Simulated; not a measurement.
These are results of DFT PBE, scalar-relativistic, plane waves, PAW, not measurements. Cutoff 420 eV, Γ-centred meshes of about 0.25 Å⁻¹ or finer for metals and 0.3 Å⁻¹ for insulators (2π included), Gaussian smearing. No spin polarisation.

This relaxed Mg2GeN3 cell comes from a structure search over trial cells.

```cif
data_structure
_symmetry_space_group_name_H-M 'Cmc2_1'
_symmetry_Int_Tables_number 36
_cell_length_a 10.2217
_cell_length_b 5.9145
_cell_length_c 4.9733
_cell_angle_alpha 90.000
_cell_angle_beta 90.000
_cell_angle_gamma 90.000
_cell_volume 300.67
loop_
_atom_site_label
_atom_site_type_symbol
_atom_site_symmetry_multiplicity
_atom_site_Wyckoff_symbol
_atom_site_fract_x
_atom_site_fract_y
_atom_site_fract_z
_atom_site_occupancy
Mg1 Mg 8 b 0.33480 0.83324 0.02093 1
Ge1 Ge 4 a 0.50000 0.33693 0.00380 1
N1 N 8 b 0.65312 0.18097 0.08479 1
N2 N 4 a 0.50000 0.36140 0.62376 1
```

Question: Is it a true minimum?

Answer: As far as tested, yes. The phonons on a 1×1×2 q mesh of the computed 12-atom cell show no imaginary mode. (Phonon run: 6×6×6 k mesh, Gaussian smearing of 0.10 eV.) After random moves of the atoms it relaxes back. The optical modes at Γ run from 158 to 701 cm⁻¹. Mg has 4 N at 2.08–2.17 Å; Ge is surrounded by 4 N at 1.86–1.90 Å; N on a site of symmetry 1 is surrounded by 1 Ge at 1.86 Å and 3 Mg at 2.08–2.17 Å; N on a site of symmetry m is surrounded by 2 Ge at 1.88–1.90 Å and 2 Mg at 2.11 Å.

Phonons of metals hang on the k mesh and the smearing.

Wall time of the runs, where recorded: PBE cell relaxation (12 atoms), 2.2 min on one thread; PBE phonon run, 8.3 min on 3 threads. They ran on Intel Xeon 6975P-C (Granite Rapids). Launch command of the longer: `dft run input.yaml --threads 3 --pin off --max-ram 7680MiB --backend cpu --events-out ev --progress --plain --runs-dir out`. The times give a sense of scale, and aren't a controlled comparison. The hosts were shared, so the times are rough. The program was a development build.
